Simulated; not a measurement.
Level of theory: DFT PBE, scalar-relativistic, plane waves, PAW. Settings: cutoff 420 eV, Γ-centred meshes spaced at most about 0.3 Å⁻¹, and about 0.25 Å⁻¹ or finer for metals (2π included), Gaussian smearing. No spin polarisation.

These are static total energies at zero pressure.

Two relaxed structures of SrZr2O3:

A.

Space group P6/mmm (No. 191). a = 5.477 Å, b = 5.477 Å, c = 3.263 Å, α = 90.00°, β = 90.00°, γ = 120.00°
| atom | site | symmetry | x | y | z |
| --- | --- | --- | --- | --- | --- |
| Sr | 1a | 6/mmm | 0.0000 | 0.0000 | 0.0000 |
| Zr | 2d | -6m2 | 0.3333 | 0.6667 | 0.5000 |
| O | 3f | mmm | 0.5000 | 0.0000 | 0.0000 |

B.

Space group Immm (No. 71). a = 3.342 Å, b = 4.372 Å, c = 11.705 Å, α = 90.00°, β = 90.00°, γ = 90.00°
| atom | site | symmetry | x | y | z |
| --- | --- | --- | --- | --- | --- |
| Sr | 2d | mmm | 0.0000 | 0.5000 | 0.0000 |
| Zr | 4j | mm2 | 0.5000 | 0.0000 | 0.8182 |
| O | 2b | mmm | 0.5000 | 0.0000 | 0.0000 |
| O | 4i | mm2 | 0.5000 | 0.5000 | 0.8292 |

Question: Which would you expect to be lower, and how large is the difference?

Answer: B is lower, by 119 meV/atom. A has space group P6/mmm (No. 191), 14.1 Å³/atom and no gap on its mesh; B has space group Immm (No. 71), 14.3 Å³/atom and no gap. Counting O atoms around Sr and Zr (those within 1.25 times the shortest such distance or 1.15 times the sum of covalent radii; a plus sign parts nearer from farther groups), A has Sr 6, Zr 6 and B has Sr 8, Zr 3+2. In A, around Sr lie 6 O at 2.74 Å, 2 Sr at 3.26 Å and 12 Zr at 3.56 Å; Zr is surrounded by 6 O at 2.27 Å, 5 Zr at 3.16–3.26 Å and 6 Sr at 3.56 Å; O has 4 Zr at 2.27 Å, 2 Sr at 2.74 Å and 4 O at 2.74 Å. In B, around Sr lie 8 O at 2.61–2.75 Å, 2 Sr at 3.34 Å, 8 Zr at 3.48 Å and 2 Zr at 3.72 Å; around Zr lie 3 O at 2.13–2.19 Å, 2 O at 2.40 Å, 6 Zr at 3.18–3.34 Å, 4 Sr at 3.48 Å and 1 Sr at 3.72 Å; around O on a site of symmetry mmm lie 2 Zr at 2.13 Å and 4 Sr at 2.75 Å; 1 more site not described. Both come from invented guesses.

Cells relaxed within their symmetry can be saddle points.
